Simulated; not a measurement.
## One structure, 5 elements: Y2As, Cd2As, Sb2As, Te2As, AsI2

Plane-wave DFT with scalar-relativistic PAW potentials, cutoff 420 eV, Γ-centred meshes chosen by cell and gap, Gaussian smearing with energies taken to zero width. Every cell was relaxed (cell and atoms) in a run of its own, within the symmetry of its start. Functional: PBE.

All members share space group Fm-3m and the same sites; only the element on one set of sites changes (Y, Cd, Sb, Te, I). Members needn't be the stable form of their composition. Energies over the elements, where given, are against the elements' standard states in the same functional (H₂, N₂, O₂ and halogens uncorrected, Hg as a solid). The first member:

Space group Fm-3m (No. 225). a = 6.822 Å, b = 6.822 Å, c = 6.822 Å, α = 90.00°, β = 90.00°, γ = 90.00°
| atom | site | symmetry | x | y | z |
| --- | --- | --- | --- | --- | --- |
| Y | 8c | -43m | 0.2500 | 0.7500 | 0.7500 |
| As | 4a | m-3m | 0.0000 | 0.0000 | 0.0000 |

| compound | V (Å³/atom) | a (Å) | energy over elements (eV/atom) |
| --- | --- | --- | --- |
| Y2As | 26.46 | 6.822 | -0.797 |
| Sb2As | 28.35 | 6.981 | 0.353 |
| Te2As | 29.81 | 7.099 | 0.345 |
| AsI2 | 34.70 | 7.468 | 0.459 |

Question: Predict the member with Cd.

Answer: V (Å³/atom) 25.52, a (Å) 6.740, energy over elements (eV/atom) 0.038. Interpolating linearly in position along the row between Y and Sb would give 27.88 Å³/atom (9.3 % too large), with 0.066 eV/atom over the elements. Over the whole series the volume has no steady trend along the row (least for Cd); all are metallic on the mesh; binding against the elements is strongest for Y.

Spin-orbit coupling is left out, which matters for the bands of heavy elements. Spin polarisation was left out, and a magnetic state may lie lower.

Cost: 11 timed runs behind this (inputs of 2 to 4 atoms) took 7.2 to 66 s of wall time each (median 18 s), on one thread of various Intel Xeon processors (where recorded). Launch command of the longest: `dft run input.yaml --threads 1 --pin off --max-ram 2560MiB --backend cpu --events-out ev --progress --plain --runs-dir out`. Some hosts were shared with other jobs. The program was a development build.
